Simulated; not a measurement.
**KCa2: from a trial structure to a relaxed crystal**

Theory: DFT PBE, scalar-relativistic, plane waves, PAW. Cutoff 420 eV, Γ-centred k mesh, Gaussian smearing, no spin polarisation in the final step.

The start puts KCa2 on the sites of a reported ThCu2 cell (P6/mmm, No. 191), with K in place of Th, Ca in place of Cu, at a guessed volume.

```
CELL_PARAMETERS angstrom
5.09329 0.00000 0.00000
-2.54664 4.41091 0.00000
0.00000 0.00000 4.02102
ATOMIC_POSITIONS crystal
K 0.00000 0.00000 0.00000
Ca 0.33333 0.66667 0.50000
Ca 0.66667 0.33333 0.50000
```

Cell and atoms relax at zero pressure; the relaxation can't lower the symmetry of the start. After a coarse first stage the cell is made exact in the group found at 0.06 Å.

Formation energies are uncorrected and refer to the elements' standard structures at the same level.

(1) Which crystal results?

(2) What are its volume, energy, density and gap?

## Answers

(1) It keeps P6/mmm (No. 191), but not the shape of the type it started on. Conventional cell: a = 6.718 Å, c = 3.878 Å. Around K lie 2 K at 3.88 Å and 12 Ca at 4.34 Å; Ca is coordinated by 5 Ca at 3.88 Å and 6 K at 4.34 Å.

```
K Ca
1.0
     6.71779    0.00000    0.00000
    -3.35889    5.81777    0.00000
     0.00000    0.00000    3.87822
K Ca
1 2
Direct
  0.00000 0.00000 0.00000
  0.33333 0.66667 0.50000
  0.66667 0.33333 0.50000
```

(2) The volume per atom is 50.52 Å³ and the density is 1.31 g/cm³. The energy over the elements is 0.22 eV/atom. The gap on the 12×12×12 mesh is 0 eV (a metal).

The final run used a 12×12×12 mesh on its 3-atom cell and 0.10 eV smearing. For metals, differences of a few meV/atom aren't resolved. Symmetry constrained the relaxation, so the result can be a saddle point. The steps took of the order of 100 core-seconds in all.

Cost: 3 runs of about 1.7 core-minutes in all, on Arm Neoverse V2 (shared hosts).